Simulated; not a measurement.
# ReSb: from a trial structure to a relaxed crystal

Level of theory: DFT PBE, scalar-relativistic, plane waves, PAW. Cutoff 420 eV, Γ-centred k mesh, Gaussian smearing, no spin polarisation in the final step.

ReSb was placed on the nickel arsenide structure type (P6_3/mmc, No. 194), with Re in place of Ni, Sb in place of As, at a guessed volume.

```yaml
crystal:
  lattice:
    - [3.97766, 0.00000, 0.00000]
    - [-1.98883, 3.44475, 0.00000]
    - [0.00000, 0.00000, 5.68237]
  atoms:
    - { symbol: Re, position: [0.00000, 0.00000, 0.00000] }
    - { symbol: Re, position: [0.00000, 0.00000, 0.50000] }
    - { symbol: Sb, position: [0.33333, 0.66667, 0.25000] }
    - { symbol: Sb, position: [0.66667, 0.33333, 0.75000] }
```

Cell and atoms relax at zero pressure; the relaxation can't lower the symmetry of the start. After a coarse first stage the cell is made exact in the group found at 0.06 Å.

Energies over the elements count from the elements' standard structures at the same level, with no empirical corrections.

Task: What does it relax into?

Result: It keeps P6_3/mmc (No. 194). The result has the nickel arsenide (Re on Ni sites) structure. Conventional cell: a = 4.324 Å, c = 5.115 Å. Re is coordinated by 2 Re at 2.56 Å and 6 Sb at 2.81 Å; Sb has 6 Re at 2.81 Å.

```xyz
4
Lattice="4.3245 0.0000 0.0000 -2.1622 3.7451 0.0000 0.0000 0.0000 5.1153" Properties=species:S:1:pos:R:3 pbc="T T T"
Re    0.0000    0.0000    0.0000
Re    0.0000    0.0000    2.5576
Sb    0.0000    2.4967    1.2788
Sb    2.1622    1.2484    3.8365
```

Task: What are its volume, energy, density and gap?

Result: The volume per atom is 20.71 Å³ and the density is 12.35 g/cm³. The energy over the elements is 0.46 eV/atom and the gap on the 12×12×10 mesh is 0 eV (a metal).

The final run used a 12×12×10 mesh on its 4-atom cell and 0.10 eV smearing. For metals, differences of a few meV/atom aren't resolved. Spin–orbit coupling is left out. A structure relaxed within its symmetry needn't be a true minimum.

Cost: 3 runs of about 1.9 core-minutes in all, on Arm Neoverse V1 (shared hosts).